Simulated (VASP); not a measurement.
GaN: single point with PBE

Crystal: GaN.

```
Ga N
1.0
     3.28150   -0.01610    0.01436
    -1.65470    2.81212   -0.01021
     0.02339   -0.00570    5.26781
Ga N
2 2
Direct
  0.60497 0.25225 0.58301
  0.31641 0.61885 0.07976
  0.66406 0.25300 0.96758
  0.23595 0.59858 0.42948
```

The cell was built by a generator and needn't be a form met in nature.

| Quantity | Value |
| --- | --- |
| Program | VASP 6.6.1 |
| Task | single point |
| Functional | PBE |
| Potentials or basis | VASP PAW PBE potentials, release 64 (Ga_d, N) |
| Cutoff | 520 eV |
| k mesh | 5 × 5 × 3 |
| Occupations | fermi-dirac, width 0.1 eV |
| Spin | no spin polarisation |

```json
{"Pressure": "-1.6 GPa", "Largest force": "3.081 eV/Å", "Band gap on the k mesh": "1.29 eV, direct"}
```

Forces in eV/Å, atoms in the order of the input:
```
Ga  -0.466  0.035 -0.514
Ga   0.591 -1.100 -0.682
N   -1.151  1.053 -1.708
N    1.027  0.011  2.904
```

Stress tensor (GPa, compression positive):
```
-7.75  5.18 -1.90
 5.18  0.47 -1.75
-1.90 -1.75  2.51
```

Levels at points of the mesh, in eV from the valence-band top:
```csv
k point,band 14,band 15,band 16,band 17,band 18,band 19,band 20,band 21,band 22,band 23
"(0.00, 0.00, 0.00)",-1.46,-0.75,-0.27,-0.10,0.00,1.29,3.94,7.96,9.43,9.67
```

Run time: 18 s on 1 thread of Intel(R) Xeon(R) 6975P-C (Granite Rapids) (shared host), peak memory 0.17 GiB.

Caveat: the k mesh is coarse (spacing up to 0.45 Å⁻¹), so the values aren't converged; forces of over 1 eV/Å show positions far from the minimum, so gaps and moduli don't describe the material at rest. As with any semilocal functional, this PBE gap is likely too small.
